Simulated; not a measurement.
## AcN (PtS-type structure)

Method: PBEsol, scalar-relativistic; no spin polarisation; PAW, 600 eV, 8×8×6 k-mesh, Gaussian smearing of 0.05 eV. The datasets are the program's generated set soft_2.

```xyz
4
Lattice="3.8170 0.0000 0.0000 0.0000 3.8170 0.0000 0.0000 0.0000 6.6278" Properties=species:S:1:pos:R:3 pbc="T T T"
Ac    0.0000    1.9085    0.0000
Ac    1.9085    0.0000    3.3139
N     0.0000    0.0000    1.6570
N     0.0000    0.0000    4.9709
```

The cell came from substitution into a structure type; whether the compound takes it is for experiment to say.

The cell is relaxed to zero pressure at this level.

The cell has space group P4_2/mmc (read at 0.01 Å). In it the stress is 0.00, 0.00, -0.01, 0.00, 0.00, 0.00 GPa and the largest force component 0.000 eV/Å. Each change below starts from this cell, without further relaxation. Stress is in GPa, positive in compression, in the order xx, yy, zz, yz, xz, xy; energies are counted from the cell above and are free energies with the smearing's entropy, which match forces and stress in a metal.

What happens when atom 1 (Ac) is moved by 0.08 Å along z?

The energy changes by 31.5 meV per cell, and the force on it along the shift is -0.788 eV/Å (−F/u = 9.86 eV/Å²). Stress: 0.06, 0.29, 0.05, 0.00, 0.00, 0.00.
```tsv
atom	Fx (eV/Å)	Fy	Fz
Ac1	0.000	0.000	-0.788
Ac2	0.000	0.000	0.465
N3	0.000	0.000	0.195
N4	0.000	0.000	0.129
```
In a harmonic crystal the energy would rise by −½F·u = ½ × 9.86 × 0.08² eV = 31.5 meV, which matches.

What stress follows from an engineering strain of 1 % in xy, atoms carried along?

0.00, 0.00, 0.00, 0.00, 0.00, 0.26 GPa; the energy changes by -0.8 meV per cell.
The stress changes with the wrong sign for a stable crystal (a clamped-atom constant of about -26 GPa), so the cell is unstable against this strain on this mesh; in a metal a finer mesh can change the sign.

No spin–orbit coupling, a notable omission for heavy elements.

Cost: 3 timed runs behind this (PBEsol single point; inputs of 4 atoms) needed 6.9 to 23 s of wall time each, on 4 threads (processor not recorded). Launch command: `dft run input.yaml --threads 4 --pin off --max-ram 4096MiB --backend cpu --events-out ev --progress --plain --runs-dir out`. The program was a development build.
